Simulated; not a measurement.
**B: further runs on a relaxed guess**

The task, for B: compute bands, density of states and charges.

Method: DFT PBE, scalar-relativistic, plane waves, PAW.

## (1) The starting structure

It takes space group Cmmm (No. 65, orthorhombic). The conventional cell has a = 2.291 Å, b = 6.529 Å, c = 2.885 Å, α = 90.00°, β = 90.00°, γ = 90.00°. Around B (site symmetry m2m) lie 5 B at 1.71 to 1.85 Å. B (site symmetry mmm) is surrounded by 4 B at 1.71 Å.

Coordinates:

```xyz
3
Lattice="1.1453 -3.2647 0.0000 1.1453 3.2647 0.0000 0.0000 0.0000 2.8847" Properties=species:S:1:pos:R:3 pbc="T T T"
B     1.1453   -2.3410    0.0000
B     1.1453    2.3410    0.0000
B     0.0000    0.0000    1.4423
```

It is the end of an earlier relaxation with the same method, from a generated guess; it needn't be the stable form of this composition. At a tolerance of 0.05 Å it has space group Cmmm (No. 65); it has 7.19 Å³/atom, an uncorrected energy of +0.55 eV/atom over the standard state.

## (2) Bands, states and charges

input.yaml reads:

```yaml
crystal:
  lattice:
    - [1.1453246815, -3.2647212558, 0.0]
    - [1.1453246815, 3.2647212558, 0.0]
    - [0.0, 0.0, 2.8846512924]
  atoms:
    - { symbol: B, position: [0.8585245409, 0.1414754591, 0.0] }
    - { symbol: B, position: [0.1414754591, 0.8585245409, 0.0] }
    - { symbol: B, position: [0.0, 0.0, 0.5] }
basis:
  ecutwfc: 420
kpoints:
  mp_grid: { grid: [22, 22, 16] }
  band_path:
    path:
      - [[0.0, 0.0, 0.0], [-0.5, 0.5, 0.0], [-0.28076841, 0.71923159, 0.0]]
      - [[0.28076841, 0.28076841, 0.0], [0.0, 0.0, 0.0], [0.0, 0.0, 0.5], [0.28076841, 0.28076841, 0.5]]
      - [[-0.28076841, 0.71923159, 0.5], [-0.5, 0.5, 0.5], [-0.5, 0.5, 0.0]]
      - [[0.0, 0.0, 0.0], [0.0, 0.5, 0.0], [0.0, 0.5, 0.5], [0.0, 0.0, 0.5], [-0.5, 0.5, 0.5]]
    npoints: 14
hamiltonian:
  xc: pbe
scf:
  occupations: { method: gaussian, width: 0.1 }
  n_extra_bands: 7
output:
  forces: true
  stress: true
  eigenvalues: true
  populations: true
  dos: { projected: true, de: 0.02, nscf_kmesh: { grid: [27, 27, 20] } }
  bader: true
  write_density: true
  write_potential: true
  elf: true
  volumetric_format: npy
```

Run with:

```console
> dft run input.yaml --threads 1 --pin off --max-ram 2560MiB --backend cpu --events-out ev --progress --plain --runs-dir out
```

What it wrote:

```text
Warning: RAYON_NUM_THREADS=1 ignored (pool sized by the plan → 1); use --threads N
scf.n_extra_bands = 7 over 5 filled bands (N_el = 9.0): the run solves 12 bands
Engine: dft, x86_64-unknown-linux-gnu
Pseudopotentials: kind: paw
Pseudopotential: B, paw, valence charge 3, recommended cutoff 420 eV (normal), B.paw
Functional definition: PBE
  parameter kappa = 0.804
  parameter beta = 0.06672455060314922
  exchange = pbe_x(kappa = kappa, mu = beta*pi^2/3)
  correlation = pbe_c(beta = beta)
Crystal: 3 atoms, lattice volume = 21.572 Å³
Basis set: ecut = 420 eV, 429 PW (Γ), exchange–correlation on 48×48×40 points (8 copies of the dense FFT grid, shifted against one another)
Bands: 12, of which v1, the nominal top of the filled ones, is band 5 counted from 1 (4 counted from 0)
Symmetry: 8 space group operations
Space group: Cmmm (ITA 65), of the structure as read, at distance tolerance 2.8e-5 Å
k-points: 1197 of 7744
Non-local potential: B, projectors of the file, l = 0: 2, l = 1: 2, l = 2: 1
PAW form: soft (Blöchl's): semilocal exchange-correlation on the pseudo side does not see the compensation charge
PAW one-centre angular grid: B, 110 points (default); XC on 64 Gauss nodes
Initial density: superposition of atomic densities (neutral atoms: chi_scale 0, normalization atom), corrected by the library's trained network
Initial wavefunctions: pseudopotential atomic-orbital guess
Functional: x = pbe(κ = 0.804, μ = 0.2195149727645171), c = pbe(β = 0.06672455060314922)
SCF iter   1: F=—  HF=-466.096868 eV  |F-HF|=—  |Δ(HF+E_count)|=         —  Δρ=4.52e-3  dr2=4.97e-3  ethr=1.77e-3  ⟨swp⟩=4.8  Hψ=77089  notcnv=0  defer=133
preconditioner: auto → none  [metal: Δε(μ)=0.000 eV  Ē_g=16.378 eV  σ=0.100 eV  W_gap=0.00  n_scr=4 (ndim 8)  ℏωp=24.0 eV  f_vac=0.000  D(μ)=0.58/eV (n_scr^D=4)  sad-step TF]
SCF iter   2: F=—  HF=-466.096188 eV  |F-HF|=—  |Δ(HF+E_count)|=   6.80e-4  Δρ=2.46e-3  dr2=1.45e-3  ethr=5.52e-5  ⟨swp⟩=1.0  Hψ=23940  notcnv=0  defer=461
SCF iter   3: F=—  HF=-466.096055 eV  |F-HF|=—  |Δ(HF+E_count)|=   1.34e-4  Δρ=7.17e-4  dr2=1.83e-4  ethr=1.62e-5  ⟨swp⟩=2.1  Hψ=16726  notcnv=0  defer=461
SCF iter   4: F=—  HF=-466.096002 eV  |F-HF|=—  |Δ(HF+E_count)|=   5.23e-5  Δρ=1.80e-4  dr2=1.03e-5  ethr=2.04e-6  ⟨swp⟩=2.5  Hψ=15522  notcnv=0  defer=461
SCF iter   5: F=—  HF=-466.096004 eV  |F-HF|=—  |Δ(HF+E_count)|=   1.17e-6  Δρ=5.71e-5  dr2=3.90e-7  ethr=1.15e-7  ⟨swp⟩=2.6  Hψ=16295  notcnv=0  defer=461
SCF iter   6: F=-466.096004 eV  HF=-466.096004 eV  |F-HF|=6.30e-8  |Δ(HF+E_count)|=   1.63e-7  Δρ=1.78e-5  dr2=8.98e-8  ethr=1.11e-9  ⟨swp⟩=10.6  Hψ=86237  notcnv=0
SCF 1 converged in 6 iterations: F = -466.096004 eV  dr2 = 8.98e-8
NSCF: frozen V_eff on 158 k-points
NSCF: frozen V_eff on 2156 k-points
SCF converged after 6 iterations
Free energy (F): -466.096004 eV
Harris-Foulkes:  -466.096004 eV  (|F-HF|=6.30e-8)
Internal energy: -466.093144 eV  (E = F + TS)
E sigma→0 (E₀):  -466.094574 eV
Entropy (-TS):   -0.002860 eV (-0.953 meV/atom)
Fermi energy:    9.292843 eV
--- Per-component energies (eV) ---
  E_band       = 28.171472
  E_kinetic    = 144.815308
  E_local      = -54.027205  (includes V_loc(G=0)·N_el)
  E_nonlocal   = 35.459593
  E_hartree    = 11.825820
  E_xc         = -95.852931
  E_vxc        = -113.728300  (∫ρ·V_xc dr)
  E_paw        = -235.773233  (= ΣΔE_a)
  E_vpaw       = -7.998415  (= ΣTr[D̂ρ^β])
  E_aug_tail   = -0.000008  (compensation charges beyond the density's cutoff)
  E_ewald      = -272.540489
  E_smearing   = -0.002860  (= −TS)
  E_closure    = -0.000000  (closes the sum)
  Σ components = -466.096004   (vs F -466.096004, Δ=0.00e0)
--- Forces (eV/Å), atoms counted from 1 ---
  atom   1  B      0.00000000     0.00270671    -0.00000000
  atom   2  B     -0.00000000    -0.00270671     0.00000000
  atom   3  B      0.00000000    -0.00000000     0.00000000
  max |Σ_I F_I| component: 8.67e-19 eV/Å
--- Stress (GPa, compression-positive) ---
       -0.012379       0.000000      -0.000000
        0.000000      -0.045265       0.000000
       -0.000000       0.000000       0.018553
  P = ⅓ Tr σ = -0.0130 GPa (-0.130 kbar)
--- Band table (eV; the first three rows and the last of 1197) ---
  k-point 0: bands = ["-6.0154", "3.4890", "5.0022", "6.0901", "13.2202", "15.6362", "16.5324", "16.6196", "20.8620", "21.3407", "23.7251", "25.6183"]
  k-point 1: bands = ["-5.9634", "3.5105", "4.6875", "6.1272", "13.6317", "15.6960", "16.2922", "16.5527", "20.2885", "21.7229", "24.3803", "25.4280"]
  k-point 2: bands = ["-5.8081", "3.5719", "3.8929", "6.2365", "14.7128", "15.5289", "15.8754", "16.6108", "19.2336", "22.6424", "24.8971", "25.6576"]
  k-point 1196: bands = ["-1.9576", "0.2014", "0.6797", "2.5996", "15.1374", "18.8596", "18.8954", "22.7153", "22.9429", "23.3865", "23.6715", "24.1841"]
--- Löwdin populations: 3 sites ---
  site symbol       q [e]
     0      B      2.9511
     1      B      2.9511
     2      B      3.0521
  spilling = 0.005066 (of n_electrons = 9.000000)
--- Bader charges: 3 sites ---
  site symbol  charge [e]  shift [e]
     0      B      0.2444     0.0021
     1      B      0.2444     0.0021
     2      B     -0.4889     0.0041
  estimated error of the sums over rays = 3.5e-4 e
```

Run time: 58 s. Hardware: 1 thread of Intel Xeon Platinum 8488C (Sapphire Rapids), shared host; peak memory 0.7 GiB.

By site:

| atom | Löwdin electrons | Bader charge (e) | Bader volume (Å³) |
| --- | --- | --- | --- |
| B1 | 2.95 | +0.24 | 6.6 |
| B2 | 2.95 | +0.24 | 6.6 |
| B3 | 3.05 | -0.49 | 8.4 |

From bands.tsv, the levels nearest the Fermi level at the path's corners, in eV from the Fermi level:

```tsv
point	band 1	band 2	band 3	band 4	band 5	band 6	band 7	band 8
Γ	-15.31	-5.80	-4.29	-3.20	3.93	6.34	7.24	7.33
Y	-13.39	-11.60	-2.71	1.53	2.55	3.87	4.80	12.69
C0	-9.46	-7.68	-7.23	-1.16	1.59	1.91	5.29	8.65
Σ0	-9.46	-7.68	-7.23	-1.16	1.59	1.91	5.29	8.65
Γ	-15.31	-5.80	-4.29	-3.20	3.93	6.34	7.24	7.33
Z	-12.81	-10.65	-5.17	-1.80	2.30	5.97	7.81	9.89
A0	-7.98	-5.26	-5.18	-5.03	-2.67	-2.04	6.06	7.86
E0	-7.98	-5.26	-5.18	-5.03	-2.67	-2.04	6.06	7.86
T	-11.25	-9.09	-8.61	-6.69	5.84	9.57	9.60	13.42
Y	-13.39	-11.60	-2.71	1.53	2.55	3.87	4.80	12.69
Γ	-15.31	-5.80	-4.29	-3.20	3.93	6.34	7.24	7.33
S	-9.53	-8.47	-4.42	-2.23	-1.27	3.53	6.04	7.81
R	-7.96	-5.86	-5.40	-3.51	-2.94	-0.84	3.39	8.30
Z	-12.81	-10.65	-5.17	-1.80	2.30	5.97	7.81	9.89
T	-11.25	-9.09	-8.61	-6.69	5.84	9.57	9.60	13.42
```

States per cell in windows of 1 eV, from dos.tsv and pdos.tsv (zero at the Fermi level):

| from | to | total | B 2s | B 2p |
| --- | --- | --- | --- | --- |
| -8 | -7 | 0.61 | 0.15 | 0.46 |
| -7 | -6 | 0.74 | 0.15 | 0.58 |
| -6 | -5 | 0.92 | 0.15 | 0.77 |
| -5 | -4 | 0.74 | 0.09 | 0.65 |
| -4 | -3 | 0.66 | 0.07 | 0.59 |
| -3 | -2 | 0.77 | 0.07 | 0.70 |
| -2 | -1 | 1.02 | 0.10 | 0.92 |
| -1 | 0 | 0.66 | 0.06 | 0.60 |
| 0 | 1 | 0.51 | 0.04 | 0.46 |
| 1 | 2 | 0.45 | 0.03 | 0.42 |
| 2 | 3 | 0.45 | 0.05 | 0.40 |
| 3 | 4 | 0.56 | 0.09 | 0.45 |
| 4 | 5 | 0.80 | 0.21 | 0.56 |
| 5 | 6 | 1.02 | 0.32 | 0.66 |

A further 3 or so states lie below the table's range.

The maps below are laid out on this run's own conventional cell (a, b, c = 2.291, 6.529, 2.885 Å).

Density in a lattice plane of the grid's cell (edges 2.29 and 6.53 Å, at 0.000 of the third edge), which holds B.

Values in e/Å³, 12 rows by 6 columns:
```
0.66 0.59 0.33 0.23 0.33 0.59
0.40 0.64 0.51 0.40 0.51 0.64
0.68 0.68 0.68 0.68 0.68 0.68
0.40 0.51 0.64 0.40 0.64 0.51
0.23 0.33 0.59 0.66 0.59 0.33
0.16 0.25 0.51 0.69 0.51 0.25
0.23 0.33 0.59 0.66 0.59 0.33
0.40 0.51 0.64 0.40 0.64 0.51
0.68 0.68 0.68 0.68 0.68 0.68
0.40 0.64 0.51 0.40 0.51 0.64
0.66 0.59 0.33 0.23 0.33 0.59
0.69 0.51 0.25 0.16 0.25 0.51
```
Columns run along the first of these edges and rows up along the second, over one cell in 6 and 12 even steps from the bottom left corner. Atoms in the plane (fractional): B at (0.00, 0.14), B at (0.50, 0.64), B at (0.00, 0.86), B at (0.50, 0.36).

ELF in the same plane.

Values, 12 rows by 6 columns:
```
0.17 0.26 0.33 0.23 0.33 0.26
0.02 0.25 0.67 0.64 0.67 0.25
0.73 0.83 0.83 0.73 0.83 0.83
0.64 0.67 0.25 0.02 0.25 0.67
0.23 0.33 0.26 0.17 0.26 0.33
0.09 0.23 0.56 0.68 0.56 0.23
0.23 0.33 0.26 0.17 0.26 0.33
0.64 0.67 0.25 0.02 0.25 0.67
0.73 0.83 0.83 0.73 0.83 0.83
0.02 0.25 0.67 0.64 0.67 0.25
0.17 0.26 0.33 0.23 0.33 0.26
0.68 0.56 0.23 0.09 0.23 0.56
```
Columns run along the first of these edges and rows up along the second, over one cell in 6 and 12 even steps from the bottom left corner. Atoms in the plane (fractional): B at (0.00, 0.14), B at (0.50, 0.64), B at (0.00, 0.86), B at (0.50, 0.36).

Both are smooth fields of the valence electrons: close to the nuclei they are not physical.

The highest ELF values outside the cores: 0.91 on the B–B line, 0.8 Å from B.

## (3) Outcome

| quantity | value |
| --- | --- |
| gap | none (metal) |
| states at the Fermi level | 0.55 per eV per cell |
| Bader charges | B -0.49 to +0.24 e |

There is no gap at this level. Of the projected weight within 0.25 eV of the Fermi level, the largest part is B 2p (91 %).
